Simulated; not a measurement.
All numbers below come from DFT PBE, scalar-relativistic, plane waves, PAW. All cells share a 420 eV cutoff and Γ-centred k meshes spaced at most about 0.3 Å⁻¹ (about 0.25 or finer for metals, 2π included). No spin polarisation.

These are static total energies at zero pressure.

Compare these two cells of Sn₂Sb₃Te₂, each relaxed at this level.

A.

```
Sn Sb Te
1.0
     2.14733    1.23976   13.72308
    -2.14733    1.23976   13.72308
     0.00000   -2.47952   13.72308
Sn Sb Te
2 3 2
Cartesian
  0.0000 0.0000 23.6689
  0.0000 0.0000 17.5003
  0.0000 0.0000 0.0000
  0.0000 0.0000 29.2567
  0.0000 0.0000 11.9125
  0.0000 0.0000 35.6880
  0.0000 0.0000 5.4812
```

B.

```
Sn Sb Te
1.0
     2.20212    1.27139   12.75129
    -2.20212    1.27139   12.75129
     0.00000   -2.54279   12.75129
Sn Sb Te
2 3 2
Direct
  0.71294 0.71294 0.71294
  0.28706 0.28706 0.28706
  0.57458 0.57458 0.57458
  0.42542 0.42542 0.42542
  0.00000 0.00000 0.00000
  0.85964 0.85964 0.85964
  0.14036 0.14036 0.14036
```

**Question.** Which arrangement of the elements on these sites is preferred, and by what margin?

**Answer.** A is lower, by 72 meV/atom. The two share one framework of sites and differ in which element sits where. A has space group R-3m (No. 166), 31.3 Å³/atom and no gap on its mesh; B has space group R-3m (No. 166), 30.6 Å³/atom and no gap. Counting Sb or Te atoms around Sn (for each partner element, those within 1.25 times its shortest distance or 1.15 times the sum of covalent radii, where it is the nearest in units of that sum or under 1.3), A and B both have Sn 6. Both come from invented guesses. The lowest form computed isn't among them: it has space group R-3m (No. 166), 31.2 Å³/atom and lies 17 meV/atom below the best shown.

No dispersion correction is applied, so the spacing and binding between layers, chains or molecules are poorly described (R-3m at 31.3 Å³/atom), and this can change margins and order among such cells. Spin–orbit coupling, which can matter for Sb and Te, is left out. In R-3m at 31.3 Å³/atom, R-3m at 30.6 Å³/atom an odd number of electrons in the primitive cell allows no gap without spin; a larger cell or a magnetic state could open one. Cells relaxed within their symmetry can be saddle points.
